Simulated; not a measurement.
input.yaml

```yaml
crystal:
  lattice:
    - [-1.5401095805, 1.5401095805, 1.5401095805]
    - [1.5401095805, -1.5401095805, 1.5401095805]
    - [1.5401095805, 1.5401095805, -1.5401095805]
  atoms:
    - { symbol: Si, position: [0.0, 0.0, 0.0] }
hamiltonian:
  xc: pbe
  pseudopotentials:
    kind: paw
    paw:
      Si: "pseudopotentials/Si.paw"
basis:
  ecutwfc: 420
  fft_grid_basis: typed
kpoints:
  mp_grid: { grid: [23, 23, 23], shift: [0, 0, 0] }
magnetization:
  spin_polarized: false
scf:
  occupations: { method: fermi_dirac, width: 0.1 }
```

Terminal output

```
Engine: dft, x86_64-unknown-linux-gnu
Pseudopotentials: kind: paw
Pseudopotential: Si, paw, valence charge 4, recommended cutoff 420 eV (normal) 
Functional definition: PBE
  parameter kappa = 0.804
  parameter beta = 0.06672455060314922
  exchange = pbe_x(kappa = kappa, mu = beta*pi^2/3)
  correlation = pbe_c(beta = beta)
Crystal: 1 atoms, lattice volume = 14.612 Å³
Basis set: ecut = 420 eV, 321 PW (Γ)
Bands: 6, of which v1, the nominal top of the filled ones, is band 2 counted from 1 (1 counted from 0)
Symmetry: 48 space group operations
Space group: Im-3m (ITA 229), of the structure as read, at distance tolerance 2.4e-5 Å
k-points: 364 of 12167
Non-local potential: Si, projectors of the file, l = 0: 2, l = 1: 2, l = 2: 2
PAW form: soft (Blöchl's): semilocal exchange-correlation on the pseudo side does not see the compensation charge
PAW one-centre angular grid: Si, 110 points (default); XC on 64 Gauss nodes
Initial density: superposition of atomic densities (neutral atoms: chi_scale 0, normalization atom), corrected by the library's trained network
Initial wavefunctions: pseudopotential atomic-orbital guess
Functional: x = pbe(κ = 0.804, μ = 0.2195149727645171), c = pbe(β = 0.06672455060314922)
SCF iter   1: F=—  HF=-635.298408 eV  |F-HF|=—  |Δ(HF+E_count)|=         —  Δρ=1.18e-3  dr2=7.10e-5  ethr=1.77e-3  ⟨swp⟩=5.1  Hψ=20789  notcnv=0
SCF iter   2: F=—  HF=-635.298483 eV  |F-HF|=—  |Δ(HF+E_count)|=   7.45e-5  Δρ=6.35e-4  dr2=2.27e-5  ethr=1.78e-6  ⟨swp⟩=1.7  Hψ=5365  notcnv=0
SCF iter   3: F=—  HF=-635.298513 eV  |F-HF|=—  |Δ(HF+E_count)|=   3.00e-5  Δρ=9.25e-5  dr2=1.18e-6  ethr=5.67e-7  ⟨swp⟩=2.0  Hψ=2858  notcnv=0
SCF iter   4: F=—  HF=-635.298513 eV  |F-HF|=—  |Δ(HF+E_count)|=   3.01e-7  Δρ=3.34e-5  dr2=1.68e-7  ethr=2.96e-8  ⟨swp⟩=1.0  Hψ=2129  notcnv=0
iter 5 did not close the SCF: its close was put off for the readings that it lacked (scf_convergence_deferred on its scf_iter line)
SCF iter   5: F=-635.298512 eV  HF=-635.298512 eV  |F-HF|=2.20e-10  |Δ(HF+E_count)|=   7.09e-8  Δρ=2.07e-6  dr2=5.08e-10  ethr=4.21e-9  ⟨swp⟩=2.0  Hψ=2858  notcnv=0
SCF iter   6: F=-635.298512 eV  HF=-635.298512 eV  |F-HF|=5.43e-11  |Δ(HF+E_count)|=  2.03e-10  Δρ=9.58e-7  dr2=1.24e-10  ethr=1.27e-11  ⟨swp⟩=1.0  Hψ=5359  notcnv=0
SCF 1 converged in 6 iterations: F = -635.298512 eV  dr2 = 1.24e-10
SCF converged after 6 iterations
Free energy (F): -635.298512 eV
Harris-Foulkes:  -635.298512 eV  (|F-HF|=5.43e-11)
Internal energy: -635.283279 eV  (E = F + TS)
E sigma→0 (E₀):  -635.290896 eV
Entropy (-TS):   -0.015233 eV (-15.233 meV/atom)
Fermi energy:    10.447210 eV
--- Per-component energies (eV) ---
  E_band       = 19.682356
  E_kinetic    = 40.810467
  E_local      = 2.280072  (includes V_loc(G=0)·N_el)
  E_nonlocal   = 25.418670
  E_hartree    = 0.403834
  E_xc         = -55.969682
  E_vxc        = -47.761978  (∫ρ·V_xc dr)
  E_paw        = -512.122899  (= ΣΔE_a)
  E_vpaw       = -1.872560  (= ΣTr[D̂ρ^β])
  E_aug_tail   = 0.000008  (compensation charges beyond the density's cutoff)
  E_ewald      = -136.103748
  E_smearing   = -0.015233  (= −TS)
  E_closure    = 0.000000  (closes the sum)
  Σ components = -635.298512   (vs F -635.298512, Δ=0.00e0)
```

Command:

```sh
dft run input.yaml --threads 1 --pin off --max-ram 3584MiB --backend cpu --events-out ev --progress --plain --runs-dir out
```

On 1 thread of Intel(R) Xeon(R) Platinum 8259CL CPU @ 2.50GHz (Skylake/Cascade Lake) (shared host) this took about 3.6 s of wall time and 3.6 s of CPU time.
